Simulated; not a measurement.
## LuBi: pressure and energy less free atoms against volume per atom

Periodic Kohn-Sham DFT of a crystal at fixed atoms; pressure and stress are positive in compression; the energy is the free energy less that of spherical unpolarised free atoms; site moments are those in the method's own spheres, positive along +z. The results are calculated, by an electronic-structure code.

Cell of the first row (space group Fm-3m, No. 225):
```
LuBi
1.0
      0.0000     3.0546     3.0546
      3.0546     0.0000     3.0546
      3.0546     3.0546     0.0000
Lu Bi
1 1
Direct
  0.00000 0.00000 0.00000
  0.50000 0.50000 0.50000
```

Settings of every row: method all-electron LAPW; functional PBE; relativity scalar; k mesh 10x10x10; filling fermi-dirac; smearing width 0.08 eV; basis error target 0.5 meV/atom; nucleus gaussian.

Atom start moment: 0 on all atoms.

Limits: no spin-orbit coupling on heavy atoms; the cell comes from a prototype or a list of computed structures and needn't be the stable phase.

| row | volume per atom (Å³) | pressure (GPa) | energy less free atoms (eV/atom) |
| --- | --- | --- | --- |
| 1 | 28.5 | ? | ? |
| 2 | 29.394 | 1.777 | -4.8976 |
| 3 | 30.303 | -0.004 | -4.9025 |
| 4 | 31.212 | -1.526 | -4.898 |
| 5 | 32.121 | -2.827 | -4.8856 |

Question: what pressure and energy less free atoms should row 1 give?

Worked fit of pressure. Take u = (V_r/V)^(2/3) − 1 with V_r = 30.758 Å³ an atom, which is twice the finite (Eulerian) strain; such expansions in the strain, on which the Birch-Murnaghan equation of state is built, carry the rest volume and the bulk modulus. The shown rows have u = 0.0307, 0.00999, -0.00972, -0.02849. Least squares give pressure = −0.796 + 77.3 × u + 211.66 × u² GPa; a straight line predicts inner rows, each left out in turn, worse (root mean square 0.12 against 0.003 GPa). The rows lie off it by 0.000, -0.001, 0.001, -0.001. The pressure vanishes at u = 0.0100, or V = 30.3 Å³ an atom, and there the bulk modulus at fixed shape and fractions is B = −V dP/dV = (2/3)(1 + u) dP/du = 54.9 GPa. The withheld row has u = 0.05214, so the fit gives −0.796 + 77.3 × (0.05214) + 211.66 × (0.05214)² = 3.810 GPa.

The calculation gave 3.824 GPa. The fit lies 0.014 GPa (0.21 % of the column's range) below it; its largest miss of a shown row is 0.001 GPa. This row lies beyond the range of the fit.

Worked fit of energy less free atoms. Take u = (V_r/V)^(2/3) − 1 with V_r = 30.758 Å³ an atom, which is twice the finite (Eulerian) strain; such expansions in the strain, on which the Birch-Murnaghan equation of state is built, carry the rest volume and the bulk modulus. The shown rows have u = 0.0307, 0.00999, -0.00972, -0.02849. Least squares give energy less free atoms = −4.90133 − 0.2282 × u + 11.376 × u² eV/atom; a straight line predicts inner rows, each left out in turn, worse (root mean square 0.0063 against 6.9e-05 eV/atom). All shown rows lie on it to the printed digit. Its lowest point lies at u = 0.0100, or V = 30.3 Å³ an atom, and the curvature there gives the bulk modulus at fixed shape and fractions, B = (4/9)(1 + u)² E″(u)/V = 54.5 GPa. The withheld row has u = 0.05214, so the fit gives −4.90133 − 0.2282 × (0.05214) + 11.376 × (0.05214)² = -4.8823 eV/atom.

The calculation gave -4.8821 eV/atom. The fit lies 0.0002 eV/atom (0.98 % of the column's range) below it; its largest miss of a shown row is 0.0000 eV/atom. This row lies beyond the range of the fit.

Cost: 5 timed runs behind this (inputs of 2 atoms) took 26 to 47 s of wall time each (median 28 s), on one thread of Intel Xeon Platinum 8259CL (Skylake/Cascade Lake). Launch command: `dft run input.yaml --threads 1 --pin off --max-ram 2048MiB --backend cpu --events-out ev --progress --plain --runs-dir out`. The hosts were shared with other jobs. The program was a development build.
